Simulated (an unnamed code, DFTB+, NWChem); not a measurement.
Errors in the dipole moment

10 molecules of light elements (H to F); the dipole moment in D, computed less measured. Shapes, held fixed at every level: PBE0-D4/def2-TZVP. No vibrational averaging. Dipoles are compared by magnitude; molecules under 1 D, whose direction can flip, are left out. Programs: unnamed code, DFTB+ 25.1, NWChem 7.3.0. Measured values: NIST CCCBDB.

Levels: A = DFTB2; B = HF/def2-SVP; C = r2SCAN-D4/def2-TZVPP; D = B3LYP-D4/def2-TZVPP.

| molecule | measured | A | B | C | D |
| --- | --- | --- | --- | --- | --- |
| H2O (SMILES O) | 1.85 | -0.32 | +0.28 | +0.08 | +0.09 |
| H2CO (formaldehyde) | 2.33 | -0.65 | +0.40 | -0.10 | -0.02 |
| C2H2O (ethenone) | 1.42 | -0.84 | +0.26 | -0.01 | +0.03 |
| CH3N (methanimine) | 2.00 | -0.99 | +0.20 | -0.04 | -0.01 |
| CH4O (methanol) | 1.70 | -0.39 | +0.18 | -0.10 | -0.06 |
| C2H4O (oxirane) | 1.89 | +0.05 | +0.47 | -0.11 | -0.02 |
| C2H5N (N-methylmethanimine) | 1.53 | -0.76 | +0.21 | -0.10 | -0.06 |
| C2H7N (dimethylamine) | 1.03 | -0.55 | +0.06 | -0.13 | -0.10 |
| C3H6O (acetone) | 2.88 | -0.51 | +0.40 | +0.09 | +0.11 |
| C3H6O (propylene oxide) | 2.01 | -0.02 | +0.37 | -0.16 | -0.09 |

Sum up the errors.


| level | kind | mean error | mean absolute error | worst case |
| --- | --- | --- | --- | --- |
| DFTB2 | semi-empirical | -0.498 | 0.508 | CH3N |
| HF/def2-SVP | Hartree–Fock | +0.283 | 0.283 | C2H4O |
| r2SCAN-D4/def2-TZVPP | meta-GGA | -0.058 | 0.092 | C3H6O (propylene oxide) |
| B3LYP-D4/def2-TZVPP | global hybrid | -0.013 | 0.059 | C3H6O (acetone) |

On this set B3LYP-D4/def2-TZVPP has the smallest mean absolute error and DFTB2 the largest. DFTB2 is too low in 9 of 10; HF/def2-SVP is too high in 10 of 10; r2SCAN-D4/def2-TZVPP is too low in 8 of 10; B3LYP-D4/def2-TZVPP is too low in 7 of 10. The smallest two are near a tie. The set is small.

Timing: PBE0-D4/def2-TZVP vibrational analysis in the unnamed code (10 runs, 3 to 10 atoms), 0.8 s to 3.2 min each on 2 threads. Some hosts were shared, so the times are rough. The unnamed code was a development build.
